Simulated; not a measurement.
These are results of DFT PBE, scalar-relativistic, plane waves, PAW, not measurements. All cells share a 420 eV cutoff and Γ-centred k meshes spaced at most about 0.3 Å⁻¹ (about 0.25 or finer for metals, 2π included). Collinear spin in cells that started with moments and kept them past the coarse steps, no spin elsewhere.

All energies are static (0 K, no zero-point motion).

Compare these two cells of LiNiF4, each relaxed at this level.

1. (site moments Ni 1.5; F 0.3 (×4) μB)

```cif
data_structure
_symmetry_space_group_name_H-M 'F-43m'
_symmetry_Int_Tables_number 216
_cell_length_a 7.1752
_cell_length_b 7.1752
_cell_length_c 7.1752
_cell_angle_alpha 90.000
_cell_angle_beta 90.000
_cell_angle_gamma 90.000
_cell_volume 369.40
loop_
_atom_site_label
_atom_site_type_symbol
_atom_site_symmetry_multiplicity
_atom_site_Wyckoff_symbol
_atom_site_fract_x
_atom_site_fract_y
_atom_site_fract_z
_atom_site_occupancy
Li1 Li 4 c 0.25000 0.25000 0.25000 1
Ni1 Ni 4 d 0.25000 0.25000 0.75000 1
F1 F 16 e 0.38543 0.38543 0.11457 1
```

2. (site moments Ni 1.6; F 0.3 (×4) μB)

```cif
data_structure
_symmetry_space_group_name_H-M 'P6/mmm'
_symmetry_Int_Tables_number 191
_cell_length_a 3.6909
_cell_length_b 3.6909
_cell_length_c 5.4819
_cell_angle_alpha 90.000
_cell_angle_beta 90.000
_cell_angle_gamma 120.000
_cell_volume 64.67
loop_
_atom_site_label
_atom_site_type_symbol
_atom_site_symmetry_multiplicity
_atom_site_Wyckoff_symbol
_atom_site_fract_x
_atom_site_fract_y
_atom_site_fract_z
_atom_site_occupancy
Li1 Li 1 a 0.00000 0.00000 0.00000 1
Ni1 Ni 1 b 0.00000 0.00000 0.50000 1
F1 F 4 h 0.33333 0.66667 0.72694 1
```

Problem. Which is lower in energy, and by how much?

Solution. Cell 2 is lower, by 0.31 eV/atom. Cell 1 has space group F-43m (No. 216), 15.4 Å³/atom and no gap on its mesh; cell 2 has space group P6/mmm (No. 191), 10.8 Å³/atom and no gap. Counting F atoms around Li and Ni (those within 1.25 times the shortest such distance or 1.15 times the sum of covalent radii, 1.27 where that leaves under three; the shortest distance is added where it exceeds 1.18 times the sum of covalent radii), cell 1 has Li 4, Ni 12 from 3.0 Å and cell 2 has Li 12 from 2.6 Å, Ni 12 from 2.5 Å. In cell 1, Li is surrounded by 4 F at 1.68 Å; Ni is surrounded by 12 F at 2.95 Å (long against covalent radii, as for large ions); F is surrounded by 1 Li at 1.68 Å, 3 F at 2.33 Å, 3 F at 2.75 Å and 3 Ni at 2.95 Å. In cell 2, Li is surrounded by 12 F at 2.60 Å and 2 Ni at 2.74 Å; Ni is surrounded by 12 F at 2.47 Å and 2 Li at 2.74 Å; F has 3 F at 2.13 Å, 3 Ni at 2.47 Å, 1 F at 2.49 Å and 3 Li at 2.60 Å. Both come from invented guesses.

No dispersion correction is applied, so the spacing and binding between layers, chains or molecules are poorly described (F-43m), and this can change margins and order among such cells. In such compounds of Ni a zero gap at this level may well be an artefact, since no Hubbard U is applied. The magnetic state reached may not be the lowest. Cells relaxed within their symmetry can be saddle points. Some structure types and database cells were kept out of the candidates from the start, so a known form may be missing.

Of two of the runs behind this (PBE cell relaxation; inputs of 6 atoms), the shorter took 4 min of wall time and the longer 7.5 min, on one thread of Arm Neoverse N1. Launch command: `dft run input.yaml --threads 1 --pin off --max-ram 2560MiB --backend cpu --events-out ev --progress --plain --runs-dir out`. The hosts were shared, so the times are rough. The program was a development build.
